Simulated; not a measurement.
Input and output of a relaxation of cell and atoms on InGaN₂ as one 8-atom ordering (Cm) on the wurtzite lattice (PBE). The starting cell was estimated from covalent radii.

Input (YAML):
```yaml
crystal:
  lattice:
    - [5.7892775629, -1.5659996174, 0.0]
    - [5.7892775629, 1.5659996174, 0.0]
    - [-2.5416174385, 0.0, 4.7925398711]
  atoms:
    - { symbol: Ga, position: [1.0, 1.0, 0.3333333333] }
    - { symbol: Ga, position: [0.25, 0.25, 0.9166666667] }
    - { symbol: "N", position: [0.8125, 0.8125, 0.1458333333] }
    - { symbol: "N", position: [0.0625, 0.0625, 0.7291666667] }
    - { symbol: In, position: [0.5, 0.5, 0.8333333333] }
    - { symbol: In, position: [0.75, 0.75, 0.4166666667] }
    - { symbol: "N", position: [0.3125, 0.3125, 0.6458333333] }
    - { symbol: "N", position: [0.5625, 0.5625, 0.2291666667] }
kpoints:
  mp_grid: { grid: [8, 8, 6] }
hamiltonian:
  xc: pbe
scf:
  occupations: { method: fermi_dirac, width: 0.02 }
relax:
  f_tol: 0.005
  cell: {}
output:
  write_density: true
  write_potential: true
  elf: true
  volumetric_format: npy
```

Run as `dft run input.yaml --threads 4 --pin off --max-ram 6451MiB --backend cpu --events-out ev --progress --plain --runs-dir out`. Wall time 43 s on 4 threads of AMD EPYC 9B45 (Zen 5) (shared host); peak host memory 0.84 GiB.

Abridged output:
```
Pseudopotential: Ga, paw, valence charge 13, recommended cutoff 420 eV (normal)
Pseudopotential: N, paw, valence charge 5, recommended cutoff 420 eV (normal)
Pseudopotential: In, paw, valence charge 13, recommended cutoff 420 eV (normal)
Functional definition: PBE
Crystal: 8 atoms, lattice volume = 86.898 Å³
Basis set: ecut = 420 eV, 1689 PW (Γ)
Bands: 44, of which v1, the nominal top of the filled ones, is band 36 counted from 1 (35 counted from 0)
Symmetry: 2 space group operations
Space group: Cm (ITA 8)
k-points: 114 of 384 (time reversal used)
preconditioner: auto → Resta (q_TF=auto, 2.644 Å⁻¹)  ε∞=5.0  [insulator: Δε(μ)=1.290 eV  σ=0.020 eV  ℏωp=33.8 eV]
relax step 1: F+E_penalty+E_count = -20293.80497480 eV  max|allowed force component| = 4.495e0 eV/Å  Δτ_max = 0.0000 Å  P = +65.255 GPa  Ω = 86.898 Å³
relax step 2: F+E_penalty+E_count = -20297.91225753 eV  max|allowed force component| = 1.279e0 eV/Å  Δτ_max = 0.1063 Å  P = +17.771 GPa  Ω = 100.037 Å³
relax step 3: F+E_penalty+E_count = -20298.41524771 eV  max|allowed force component| = 3.315e-1 eV/Å  Δτ_max = 0.0535 Å  P = +4.861 GPa  Ω = 106.128 Å³
relax step 4: F+E_penalty+E_count = -20298.40871024 eV  max|allowed force component| = 3.689e-1 eV/Å  Δτ_max = 0.0512 Å  P = -2.579 GPa  Ω = 110.895 Å³
relax step 5: F+E_penalty+E_count = -20298.46162555 eV  max|allowed force component| = 9.285e-2 eV/Å  Δτ_max = 0.0303 Å  P = -0.057 GPa  Ω = 109.140 Å³
relax step 6: F+E_penalty+E_count = -20298.46252052 eV  max|allowed force component| = 1.133e-2 eV/Å  Δτ_max = 0.0061 Å  P = +0.007 GPa  Ω = 109.097 Å³
relax step 7: F+E_penalty+E_count = -20298.46251462 eV  max|allowed force component| = 1.130e-3 eV/Å  Δτ_max = 0.0008 Å  P = -0.001 GPa  Ω = 109.103 Å³
relax step 8: F+E_penalty+E_count = -20298.63702841 eV  max|allowed force component| = 1.460e-2 eV/Å  Δτ_max = 0.0000 Å  P = +1.836 GPa  Ω = 109.103 Å³  (SCF on a basis re-selected at this cell)
relax step 9: F+E_penalty+E_count = -20298.64131661 eV  max|allowed force component| = 1.154e-2 eV/Å  Δτ_max = 0.0029 Å  P = +0.114 GPa  Ω = 110.391 Å³
relax step 10: F+E_penalty+E_count = -20298.64112959 eV  max|allowed force component| = 1.596e-3 eV/Å  Δτ_max = 0.0008 Å  P = +0.008 GPa  Ω = 110.478 Å³
relax step 11: F+E_penalty+E_count = -20298.64492432 eV  max|allowed force component| = 1.745e-3 eV/Å  Δτ_max = 0.0000 Å  P = +0.011 GPa  Ω = 110.478 Å³  (SCF on a basis re-selected at this cell)
Free energy (F): -20298.644924 eV
Fermi energy:    9.451581 eV
--- Forces (eV/Å), atoms counted from 1 ---
  atom   1  Ga    -0.00140      0.00000      0.00040
  atom   2  Ga    -0.00057      0.00000      0.00117
  atom   3  N     -0.00115      0.00000    -0.00114
  atom   4  N       0.00174      0.00000      0.00067
  atom   5  In      0.00019      0.00000    -0.00120
  atom   6  In      0.00125      0.00000      0.00057
  atom   7  N       0.00045      0.00000    -0.00091
  atom   8  N     -0.00051      0.00000      0.00045
--- Stress (GPa, compression-positive) ---
        0.009231       0.000000      -0.010766
        0.000000       0.012141       0.000000
       -0.010766       0.000000       0.012532
  P = ⅓ Tr σ = 0.0113 GPa (0.113 kbar)
--- Relaxed structure (9 steps of the walk, 9 accepted, 2 SCFs on fresh bases) ---
  F+E_penalty+E_count = -20298.64492432 eV   max|allowed force component| = 1.745e-3 eV/Å
  cell:  # Å, volume = 110.4783 Å³
    - [6.278785, -1.693969, -0.036739]
    - [6.278785, 1.693969, -0.036739]
    - [-2.786935, 0.000000, 5.209875]
  atoms:
    - { symbol: Ga, position: [0.996602, 0.996602, 0.332525] }
    - { symbol: Ga, position: [0.254701, 0.254701, 0.916893] }
    - { symbol: N, position: [0.813104, 0.813104, 0.132265] }
    - { symbol: N, position: [0.072896, 0.072896, 0.716738] }
    - { symbol: In, position: [0.505268, 0.505268, 0.835653] }
    - { symbol: In, position: [0.745966, 0.745966, 0.414997] }
    - { symbol: N, position: [0.311471, 0.311471, 0.662717] }
    - { symbol: N, position: [0.549992, 0.549992, 0.238212] }
```

Planar averages along the third cell vector, from rho_z.tsv and v_z.tsv (valence density with its augmentation; electrostatic potential energy of an electron, of which only differences have a meaning):
```tsv
z (Å)	ρ (e/Å³)	v_es (eV)
0.00	0.364	7.15
0.30	0.301	8.07
0.44	0.332	8.06
0.74	0.410	7.24
1.03	0.484	5.51
1.18	0.508	4.71
1.48	0.608	3.62
1.77	1.034	2.74
2.07	1.246	2.62
2.22	1.076	2.73
2.51	0.739	3.39
2.81	0.503	5.24
2.95	0.401	6.48
3.25	0.304	8.32
3.55	0.371	7.95
3.69	0.436	6.83
3.99	0.560	4.10
4.28	0.652	2.48
4.58	0.747	2.34
4.73	0.798	2.52
5.02	0.939	2.86
5.32	1.184	3.43
5.47	1.115	4.10
5.76	0.549	6.12
```

The walk took 9 steps and changed the volume by +27.1 %. The last SCF, on a fresh basis, lies 605 meV an atom below the first. At the end: the symmetry is Cm (No. 8, monoclinic); conventional cell a = 12.483 Å, b = 3.388 Å, c = 5.908 Å, β = 117.8°, 13.81 Å³ an atom. Ga has 4 N at 2.00–2.03 Å; Ga has 4 N at 1.95–2.03 Å; N has 3 Ga at 2.03 Å and 1 In at 2.20 Å; N has 2 Ga at 2.00–2.01 Å and 2 In at 2.16 Å; In has 4 N at 2.14–2.17 Å; In has 4 N at 2.13–2.20 Å; N has 1 Ga at 1.95 Å and 3 In at 2.13–2.14 Å; N has 2 Ga at 2.00 Å and 2 In at 2.17 Å.

Spin-unpolarised throughout. Whether this structure exists isn't addressed.
